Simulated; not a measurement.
# TiS2: the cell at several levels of theory

The task here is to estimate one member of a computed series from the others.

Code: an electronic-structure code. PAW datasets, plane waves, zero pressure. Computed, not measured; no magnetism was allowed, and the structure may never have been made.

## Starting point

The sheet's in-plane cell has a = 3.884 Å, b = 3.884 Å (γ = 120.0°), and its outermost atoms lie 3.16 Å apart along the normal. Near Ti stand 6 S at 2.74 Å; near S stand 3 Ti at 2.74 Å.

The structure in full:

```xyz
3
Lattice="3.8842 0.0000 0.0000 -1.9421 3.3638 0.0000 0.0000 0.0000 18.0000" Properties=species:S:1:pos:R:3 pbc="T T F"
Ti    0.0000    0.0000    9.0000
S     0.0000    2.2425   10.5783
S     1.9421    1.1213    7.4217
```
Periodic in the plane only; c spans the vacuum.

The first run:

The input, input.yaml:

```yaml
crystal:
  lattice:
    - [3.88419416, 0.0, 0.0]
    - [-1.94209708, 3.3638108158, 0.0]
    - [0.0, 0.0, 18.0]
  atoms:
    - { symbol: Ti, position: [0.0, 0.0, 0.5] }
    - { symbol: S, position: [0.3333333333, 0.6666666667, 0.5876830998] }
    - { symbol: S, position: [0.6666666667, 0.3333333333, 0.4123169002] }
  periodic: [true, true, false]
kpoints:
  mp_grid: { grid: [12, 12, 1] }
hamiltonian:
  xc: pbe
scf:
  occupations: { method: fermi_dirac, width: 0.02 }
relax:
  f_tol: 0.005
  cell: {}
output:
  write_density: true
  write_potential: true
  elf: true
  volumetric_format: npy
```

Among the steps run: Relaxation with PBE; Relaxation with r2SCAN; Relaxation with PBEsol; Relaxing with LDA; Relaxation with HSE06.

One table of the session follows, with a row left open; its other results are not shown here.

| level | a (Å) | area (Å²/atom) |
| --- | --- | --- |
| PBE | 3.416 | 3.369 |
| r2SCAN | 3.425 | 3.387 |
| PBEsol | 3.353 | 3.245 |
| LDA | ? | ? |
| HSE06 | 3.417 | 3.370 |

Estimate the missing values for LDA.

As computed: a (Å): 3.320; area (Å²/atom): 3.181. In the column «a (Å)» it is the lowest.

In words: The first relaxation changed the area by -22.6 % from the start. LDA gives the smallest cell and r2SCAN the largest; they differ by 6.5 % in area, a mean of 3.2 % in length. LDA's area lies 5.6 % below PBE's. The meshes differ: PBE 12×12×1, r2SCAN 12×12×1, PBEsol 12×12×1, LDA 12×12×1, HSE06 6×6×1.

Limits of these values: Warnings in the runs' records: band table not solved further, slab cell height set.

Wall-clock times with 3 atoms in the input: r2SCAN relaxation, 4.9 s; PBEsol relaxation, 6.8 s; LDA relaxation, 12 s; PBE relaxation, 15 s; HSE06 relaxation, 82 s. They ran on one NVIDIA H100 GPU, with 2 threads of AMD EPYC 7R13 (Zen 3). Each time covers all that its run computed. The hosts were shared, so the times are rough. The program was a development build.
